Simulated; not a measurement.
How settings move the G0W0 gap of CdBr2 (fluorite)

CdBr2 in the fluorite structure, relaxed with r2SCAN; one-shot G0W0 without spin-orbit coupling. The cell comes from a prototype generator: it can be a known phase or a hypothetical one. Spin polarisation is off.

```
CELL_PARAMETERS angstrom
0.00000 3.47043 3.47043
3.47043 0.00000 3.47043
3.47043 3.47043 0.00000
ATOMIC_POSITIONS crystal
Cd 0.00000 0.00000 0.00000
Br 0.25000 0.25000 0.25000
Br 0.75000 0.75000 0.75000
```

Gaps are read over the mesh points alone. G0W0 values are finite-basis, finite-mesh values.
```
 start       potentials      frequency model   mesh  empty bands  screening cutoff (eV)  Kohn-Sham gap (eV)  G0W0 gap (eV)       rough cost
   PBE              PAW  contour deformation  4×4×4          135                     80                0.31           1.18  60 core-seconds
   PBE              PAW  contour deformation  4×4×4          314                    140                0.31           1.28   4 core-minutes
   PBE              PAW  contour deformation  4×4×4          577                    210                0.31           1.32  19 core-minutes
   PBE              PAW  contour deformation  6×6×6          135                     80                0.31           1.26   7 core-minutes
   PBE              PAW     Godby-Needs pole  4×4×4          314                    140                0.31           1.35   4 core-minutes
   PBE  norm-conserving  contour deformation  4×4×4          314                    140                0.31           1.21   7 core-minutes
 HSE06              PAW  contour deformation  4×4×4          314                    140                1.41           2.05  10 core-minutes
r2SCAN              PAW  contour deformation  4×4×4          314                    140                0.92           1.72   4 core-minutes
```

The quasiparticle gap on this mesh is 1.32 eV (W to Γ), against 0.31 eV from PBE: +1.01 eV. Renormalisation factors Z lie between 0.69 and 0.77.

Raising bands and cutoff together moves the gap by +0.10 eV (80 to 140 eV), then +0.04 eV (140 to 210 eV); the last step is still large, so the basis limit isn't reached. A 6×6×6 mesh in place of 4×4×4 changes the opening over PBE by +0.08 eV (the gap on the mesh by +0.08 eV). The Godby-Needs plasmon pole differs from contour deformation by +0.07 eV. Norm-conserving potentials (wave cutoff 1071 eV against 420 eV) shift the quasiparticle gap by -0.07 eV and the PBE gap by 0.00 eV. Starting from HSE06 (1.41 eV against PBE's 0.31 eV) gives 2.05 eV, +0.77 eV from G0W0@PBE at the same screening cutoff. Starting from r2SCAN (0.92 eV against PBE's 0.31 eV) gives 1.72 eV, +0.44 eV from G0W0@PBE at the same screening cutoff. r2SCAN runs take a wave cutoff of 500 eV.

With a shallow d shell on the cation, G0W0 converges slowly in bands and cutoff, so these values are in doubt.
